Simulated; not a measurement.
# SnSe (GeS type): the structure under pressure, part 3 of 4

Aim: for SnSe (GeS type), follow the structure under pressure.

DFT PBEsol, scalar-relativistic, plane waves, PAW.

## 4. Cell and atoms relaxed at 7 GPa

It takes the final geometry of step 3.

The input, input.yaml:

```yaml
crystal:
  lattice:
    - [11.0747967918, 0.0, 0.0]
    - [0.0, 4.076020443, 0.0]
    - [0.0, 0.0, 4.141793111]
  atoms:
    - { symbol: Sn, position: [0.1165897988, 0.25, 0.9576250786] }
    - { symbol: Sn, position: [0.8834102012, 0.75, 0.0423749214] }
    - { symbol: Sn, position: [0.3834102012, 0.75, 0.4576250786] }
    - { symbol: Sn, position: [0.6165897988, 0.25, 0.5423749214] }
    - { symbol: Se, position: [0.8606189148, 0.25, 0.5123017695] }
    - { symbol: Se, position: [0.1393810852, 0.75, 0.4876982305] }
    - { symbol: Se, position: [0.6393810852, 0.75, 0.0123017695] }
    - { symbol: Se, position: [0.3606189148, 0.25, 0.9876982305] }
scf:
  occupations: { method: gaussian, width: 0.03 }
output:
  forces: true
  stress: true
  eigenvalues: true
hamiltonian:
  xc: pbesol
basis:
  ecutwfc: 500
kpoints:
  mp_grid: { grid: [4, 12, 12] }
relax:
  f_tol: 0.002
  max_steps: 60
  cell: { stress_tol: 0.02, p_target: 7 }
```

On the command line:

```
dft run input.yaml --threads 3 --pin off --max-ram 8192MiB --backend cpu --events-out ev --progress --plain --runs-dir out
```

Output:

```text
Warning: RAYON_NUM_THREADS=3 ignored (pool sized by the plan → 3); use --threads N
Engine: dft, x86_64-unknown-linux-gnu
Pseudopotentials: kind: paw
Pseudopotential: Sn, paw, valence charge 14, recommended cutoff 420 eV (normal), Sn.paw
Pseudopotential: Se, paw, valence charge 16, recommended cutoff 420 eV (normal), Se.paw
Functional definition: PBEsol
  exchange = pbesol_x
  correlation = pbesol_c
Crystal: 8 atoms, lattice volume = 186.965 Å³
Basis set: ecut = 500 eV, 4781 PW (Γ), exchange–correlation on 162×60×64 points (8 copies of the dense FFT grid, shifted against one another)
Bands: 72, of which v1, the nominal top of the filled ones, is band 60 counted from 1 (59 counted from 0)
Symmetry: 8 space group operations
Space group: Pnma (ITA 62), of the structure as read, at distance tolerance 5.7e-5 Å
k-points: 147 of 576
Non-local potential: Sn, projectors of the file, l = 0: 2, l = 1: 2, l = 2: 2, l = 3: 2
Non-local potential: Se, projectors of the file, l = 0: 2, l = 1: 2, l = 2: 3, l = 3: 1
PAW form: soft (Blöchl's): semilocal exchange-correlation on the pseudo side does not see the compensation charge
PAW frozen core: Sn, regenerated for the run's functional, and the local potential with it (the file was generated under x = pbe(κ = 0.804, μ = 0.2195149727645171), c = pbe(β = 0.06672455060314922))
PAW frozen core: Se, regenerated for the run's functional, and the local potential with it (the file was generated under x = pbe(κ = 0.804, μ = 0.2195149727645171), c = pbe(β = 0.06672455060314922))
PAW one-centre angular grid: Sn, 590 points (default); XC on 64 Gauss nodes
PAW one-centre angular grid: Se, 590 points (default); XC on 64 Gauss nodes
Initial density: superposition of atomic densities (neutral atoms: chi_scale 0, normalization atom), corrected by the library's trained network
Initial wavefunctions: pseudopotential atomic-orbital guess
Functional: x = pbesol(κ = 0.804, μ = 0.12345679012345678), c = pbesol(β = 0.046)
SCF iter   1: F=—  HF=-45499.191963 eV  |F-HF|=—  |Δ(HF+E_count)|=         —  Δρ=2.90e-3  dr2=1.77e-2  ethr=1.77e-3  ⟨swp⟩=6.5  Hψ=40267  notcnv=0  defer=95
preconditioner: auto → Resta (q_TF=auto, 2.534 Å⁻¹)  ε∞=3.0  [insulator: Δε(μ)=0.055 eV  Ē_g=17.026 eV  σ=0.030 eV  W_gap=0.57  n_scr=56 (ndim 8)  ℏωp=24.3 eV  f_vac=0.000  D(μ)=0.24/eV (n_scr^D=0)  ε∞_Penn≈3.0]
SCF iter   2: F=—  HF=-45499.180374 eV  |F-HF|=—  |Δ(HF+E_count)|=   1.16e-2  Δρ=1.58e-3  dr2=4.76e-3  ethr=1.47e-5  ⟨swp⟩=3.0  Hψ=21945  notcnv=0  defer=891
preconditioner: auto → Kerker (q_TF=auto, 2.534 Å⁻¹)  [metal: Δε(μ)=0.044 eV  Ē_g=17.052 eV  σ=0.030 eV  W_gap=0.49  n_scr=56 (ndim 8)  ℏωp=24.3 eV  f_vac=0.000  D(μ)=0.22/eV (n_scr^D=0)]
SCF iter   3: F=—  HF=-45499.179381 eV  |F-HF|=—  |Δ(HF+E_count)|=   9.93e-4  Δρ=5.03e-4  dr2=5.12e-4  ethr=3.96e-6  ⟨swp⟩=2.0  Hψ=16387  notcnv=0  defer=891
SCF iter   4: F=—  HF=-45499.179239 eV  |F-HF|=—  |Δ(HF+E_count)|=   1.41e-4  Δρ=2.62e-4  dr2=1.49e-4  ethr=4.26e-7  ⟨swp⟩=2.9  Hψ=18717  notcnv=0  defer=891
SCF iter   5: F=—  HF=-45499.179227 eV  |F-HF|=—  |Δ(HF+E_count)|=   1.23e-5  Δρ=6.12e-5  dr2=4.19e-6  ethr=1.24e-7  ⟨swp⟩=2.0  Hψ=15574  notcnv=0  defer=891
SCF iter   6: F=—  HF=-45499.179264 eV  |F-HF|=—  |Δ(HF+E_count)|=   3.74e-5  Δρ=3.05e-5  dr2=1.39e-6  ethr=3.50e-9  ⟨swp⟩=2.0  Hψ=18514  notcnv=0  defer=891
SCF iter   7: F=—  HF=-45499.179264 eV  |F-HF|=—  |Δ(HF+E_count)|=   5.52e-7  Δρ=8.81e-6  dr2=1.32e-7  ethr=1.16e-9  ⟨swp⟩=2.0  Hψ=15555  notcnv=0  defer=891
SCF iter   8: F=-45499.179264 eV  HF=-45499.179264 eV  |F-HF|=3.97e-9  |Δ(HF+E_count)|=   1.85e-8  Δρ=1.59e-6  dr2=8.20e-9  ethr=8.33e-11  ⟨swp⟩=9.9  Hψ=45308  notcnv=0
SCF 1 converged in 8 iterations: F = -45499.179264 eV  dr2 = 8.20e-9
relax step   1: F+E_penalty+E_count = -45499.17926362 eV  Δ(F+E_penalty+E_count) = +0.000e0 eV  max|allowed force component| = 7.567e-4 eV/Å  Δτ_max = 0.0000 Å  P = +4.998 GPa  Ω = 186.965 Å³  (8 SCF iters, dr2 threshold 1.00e-7 eV, accepted)
[... from here on, the SCF cycles and remarks between the steps are left out ...]
relax step   2: F+E_penalty+E_count = -45498.33340461 eV  Δ(F+E_penalty+E_count) = +8.459e-1 eV  max|allowed force component| = 2.953e-1 eV/Å  Δτ_max = 0.0674 Å  P = +12.041 GPa  Ω = 171.475 Å³  energy of the carried Pulay correction = +7.325e-4 eV  (6 SCF iters, dr2 threshold 8.00e-7 eV, rejected (line search))
relax step   3: F+E_penalty+E_count = -45499.02264843 eV  Δ(F+E_penalty+E_count) = +1.566e-1 eV  max|allowed force component| = 1.261e-2 eV/Å  Δτ_max = 0.0120 Å  P = +6.716 GPa  Ω = 182.665 Å³  energy of the carried Pulay correction = +1.973e-4 eV  (10 SCF iters, accepted)
relax step   4: F+E_penalty+E_count = -45498.98642211 eV  Δ(F+E_penalty+E_count) = +3.623e-2 eV  max|allowed force component| = 1.263e-2 eV/Å  Δτ_max = 0.0695 Å  P = +7.001 GPa  Ω = 181.759 Å³  energy of the carried Pulay correction = +2.394e-4 eV  (6 SCF iters, dr2 threshold 2.26e-7 eV, accepted)
relax step   5: F+E_penalty+E_count = -45498.97457612 eV  Δ(F+E_penalty+E_count) = +1.185e-2 eV  max|allowed force component| = 1.980e-2 eV/Å  Δτ_max = 0.0475 Å  P = +7.112 GPa  Ω = 181.471 Å³  energy of the carried Pulay correction = +2.528e-4 eV  (7 SCF iters, dr2 threshold 7.13e-8 eV, accepted)
relax step   6: F+E_penalty+E_count = -45498.97324292 eV  Δ(F+E_penalty+E_count) = +1.333e-3 eV  max|allowed force component| = 2.205e-2 eV/Å  Δτ_max = 0.0146 Å  P = +7.124 GPa  Ω = 181.434 Å³  energy of the carried Pulay correction = +2.545e-4 eV  (5 SCF iters, dr2 threshold 1.05e-7 eV, accepted)
relax step   7: F+E_penalty+E_count = -45498.98079196 eV  Δ(F+E_penalty+E_count) = -7.549e-3 eV  max|allowed force component| = 1.111e-3 eV/Å  Δτ_max = 0.0114 Å  P = +7.001 GPa  Ω = 181.601 Å³  energy of the carried Pulay correction = +2.467e-4 eV  (6 SCF iters, dr2 threshold 5.62e-8 eV, accepted)
relax step   8: F+E_penalty+E_count = -45498.98101765 eV  Δ(F+E_penalty+E_count) = -2.257e-4 eV  max|allowed force component| = 1.881e-3 eV/Å  Δτ_max = 0.0161 Å  P = +6.996 GPa  Ω = 181.605 Å³  energy of the carried Pulay correction = +2.465e-4 eV  (8 SCF iters, accepted)
relax step   9: F+E_penalty+E_count = -45498.98224806 eV  Δ(F+E_penalty+E_count) = -1.230e-3 eV  max|allowed force component| = 3.363e-3 eV/Å  Δτ_max = 0.0117 Å  P = +6.989 GPa  Ω = 181.633 Å³  energy of the carried Pulay correction = +2.452e-4 eV  (6 SCF iters, dr2 threshold 1.99e-9 eV, accepted)
relax step  10: F+E_penalty+E_count = -45498.98044928 eV  Δ(F+E_penalty+E_count) = +1.799e-3 eV  max|allowed force component| = 1.281e-3 eV/Å  Δτ_max = 0.0056 Å  P = +7.000 GPa  Ω = 181.591 Å³  energy of the carried Pulay correction = +2.471e-4 eV  (6 SCF iters, dr2 threshold 7.07e-10 eV, accepted)
relax step  11: F+E_penalty+E_count = -45498.98057492 eV  Δ(F+E_penalty+E_count) = -1.256e-4 eV  max|allowed force component| = 4.567e-4 eV/Å  Δτ_max = 0.0024 Å  P = +6.998 GPa  Ω = 181.594 Å³  energy of the carried Pulay correction = +2.470e-4 eV  (7 SCF iters, accepted)
relax step  12: F+E_penalty+E_count = -45498.98034284 eV  Δ(F+E_penalty+E_count) = +2.321e-4 eV  max|allowed force component| = 4.429e-4 eV/Å  Δτ_max = 0.0000 Å  P = +6.998 GPa  Ω = 181.594 Å³  stress off target by 2.89e-3 GPa  SCF on the basis re-selected at this cell (its energy is not comparable with the rows above)  (8 SCF iters)
basis re-selected at this cell: Δ(F+E_penalty+E_count) = +2.321e-4 eV, ΔP = -0.001 GPa vs the last step (what re-selecting the basis moved, of the pressure what is left beyond the Pulay correction that the steps carried, after the strain that the cell walked since its last selection, with what the two solves' SCF thresholds leave and, on support functions, any second-order correction that the steps lacked; it is no measure of the basis error at this ecutwfc). The dense FFT grid was sized anew with the basis: this SCF ran on 81×30×30 points, the steps before it on 81×30×32, so part of this shift can come from that change (see relax.cell in the input reference). This SCF's stress stands 2.89e-3 GPa from its target on what of the cell is left free (relax.cell.stress_tol is 2.00e-2 GPa) and its largest allowed force component is 4.43e-4 eV/Å (relax.f_tol is 2.00e-3 eV/Å): within both
SCF converged after 8 iterations
Free energy (F): -45498.980343 eV
Harris-Foulkes:  -45498.980343 eV  (|F-HF|=0.00e0)
Internal energy: -45498.980129 eV  (E = F + TS)
E sigma→0 (E₀):  -45498.980236 eV
Entropy (-TS):   -0.000213 eV (-0.027 meV/atom)
Fermi energy:    11.577250 eV
--- Per-component energies (eV) ---
  E_band       = -1623.627807
  E_kinetic    = 1231.559539
  E_local      = -11942.391637  (includes V_loc(G=0)·N_el)
  E_nonlocal   = -2493.575062
  E_hartree    = 6452.004832
  E_xc         = -1940.328597
  E_vxc        = -792.033986  (∫ρ·V_xc dr)
  E_paw        = -23721.870117  (= ΣΔE_a)
  E_vpaw       = -531.195470  (= ΣTr[D̂ρ^β])
  E_aug_tail   = -0.000855  (compensation charges beyond the density's cutoff)
  E_ewald      = -13089.551393
  E_core_change = 5.173161  (= ΣΔE_core)
  E_smearing   = -0.000213  (= −TS)
  E_closure    = 0.000000  (closes the sum)
  Σ components = -45498.980343   (vs F -45498.980343, Δ=0.00e0)
--- Forces (eV/Å), atoms counted from 1 ---
  atom   1  Sn     0.00044291     0.00000000     0.00001868
  atom   2  Sn    -0.00044291    -0.00000000    -0.00001868
  atom   3  Sn    -0.00044291    -0.00000000     0.00001868
  atom   4  Sn     0.00044291     0.00000000    -0.00001868
  atom   5  Se    -0.00021329     0.00000000     0.00005265
  atom   6  Se     0.00021329    -0.00000000    -0.00005265
  atom   7  Se     0.00021329    -0.00000000     0.00005265
  atom   8  Se    -0.00021329     0.00000000    -0.00005265
  max |Σ_I F_I| component: 1.95e-18 eV/Å
--- Stress (GPa, compression-positive) ---
        6.997106      -0.000000      -0.000000
       -0.000000       6.997344       0.000000
       -0.000000       0.000000       6.998286
  P = ⅓ Tr σ = 6.9976 GPa (69.976 kbar)
--- Band table (eV; the first three rows and the last of 147) ---
  k-point 0: bands = ["-36.2685", "-36.2684", "-36.2682", "-36.2681", "-36.2654", "-36.2653", "-36.2652", "-36.2651", "-36.2582", "-36.2581", "-36.2580", "-36.2580", "-36.2579", "-36.2578", "-36.2577", "-36.2576", "-36.2567", "-36.2562", "-36.2561", "-36.2556", "-10.0107", "-10.0055", "-9.9992", "-9.9898", "-9.9853", "-9.9837", "-9.9735", "-9.9673", "-9.9524", "-9.9500", "-9.9461", "-9.9455", "-9.9438", "-9.9297", "-9.9297", "-9.9198", "-9.9093", "-9.8921", "-9.8643", "-9.8477", "-3.3164", "-2.7501", "-2.0998", "-1.2055", "3.9292", "5.0669", "5.5927", "6.3911", "6.4131", "7.1431", "7.2685", "7.9007", "8.0257", "8.3080", "8.4340", "9.3536", "9.4999", "9.8756", "10.5289", "10.6852", "11.5048", "14.6006", "14.8262", "15.0567", "15.1013", "15.1068", "15.9068", "16.1012", "16.3427", "16.7320", "17.0748", "17.1240"]
[... 3 lines left out ...]
--- Relaxed structure (11 steps of the walk, 10 accepted, 1 SCFs on fresh bases) ---
  F+E_penalty+E_count = -45498.98034284 eV   max|allowed force component| = 4.429e-4 eV/Å   (the final SCF, on the basis selected at the relaxed cell)
  cell:  # Å, volume = 181.5941 Å³
    - [10.979668066572431, -2.6483825657537696e-32, 1.3603785080059743e-17]
    - [-9.747232098461887e-33, 4.048033116081404, 2.059490665108767e-32]
    - [5.08759342382104e-18, 2.092723618097982e-32, 4.0857197650682515]
  atoms:
    - { symbol: Sn, position: [0.11651396271419463, 0.25000000000000006, 0.9999866212519045] }
    - { symbol: Sn, position: [0.8834860372858055, 0.7500000000000001, 1.3378748095467234e-5] }
    - { symbol: Sn, position: [0.3834860372858054, 0.7500000000000001, 0.49998662125190463] }
    - { symbol: Sn, position: [0.6165139627141947, 0.25000000000000006, 0.5000133787480954] }
    - { symbol: Se, position: [0.8615953120583905, 0.25000000000000006, 0.4999997504075079] }
    - { symbol: Se, position: [0.13840468794160982, 0.7500000000000001, 0.500000249592492] }
    - { symbol: Se, position: [0.6384046879416099, 0.7500000000000001, -2.495924920228342e-7] }
    - { symbol: Se, position: [0.3615953120583903, 0.25000000000000006, 1.000000249592492] }
```

Run time: 12 min. Hardware: 3 threads of Intel Xeon Platinum 8259CL at 2.50GHz (Skylake/Cascade Lake), shared host; peak memory 2 GiB.

Relaxation path:

| step | E - E(step 1) (eV/cell) | largest force component (eV/Å) | pressure (GPa) | volume (Å³) |
| --- | --- | --- | --- | --- |
| 1 | 0.0000 | 0.0008 | 5.00 | 186.97 |
| 2 | 0.8459 | 0.2953 | 12.04 | 171.48 |
| 3 | 0.1566 | 0.0126 | 6.72 | 182.67 |
| 4 | 0.1928 | 0.0126 | 7.00 | 181.76 |
| 5 | 0.2047 | 0.0198 | 7.11 | 181.47 |
| 6 | 0.2060 | 0.0221 | 7.12 | 181.43 |
| 7 | 0.1985 | 0.0011 | 7.00 | 181.60 |
| 8 | 0.1982 | 0.0019 | 7.00 | 181.60 |
| 9 | 0.1970 | 0.0034 | 6.99 | 181.63 |
| 10 | 0.1988 | 0.0013 | 7.00 | 181.59 |
| 11 | 0.1987 | 0.0005 | 7.00 | 181.59 |
| 12 | 0.1989 | 0.0004 | 7.00 | 181.59 |

Step 1 is the start. Step 12 repeats the geometry before it on a plane-wave basis chosen anew for that cell, so its energy need not be comparable with the rows above. Step 2 was tried and not accepted.

«Before» is this run's own start.

|  | before | after | change |
| --- | --- | --- | --- |
| a (Å) | 11.075 | 10.980 | -0.9 % |
| b (Å) | 4.076 | 4.048 | -0.7 % |
| c (Å) | 4.142 | 4.086 | -1.4 % |
| volume (Å³/atom) | 23.37 | 22.70 | -2.9 % |
| shortest distance (Å) | 2.705 | 2.691 | -0.5 % |
| space group (0.01 Å) | Pnma | Cmcm | changed |

[end of part 3 of 4]
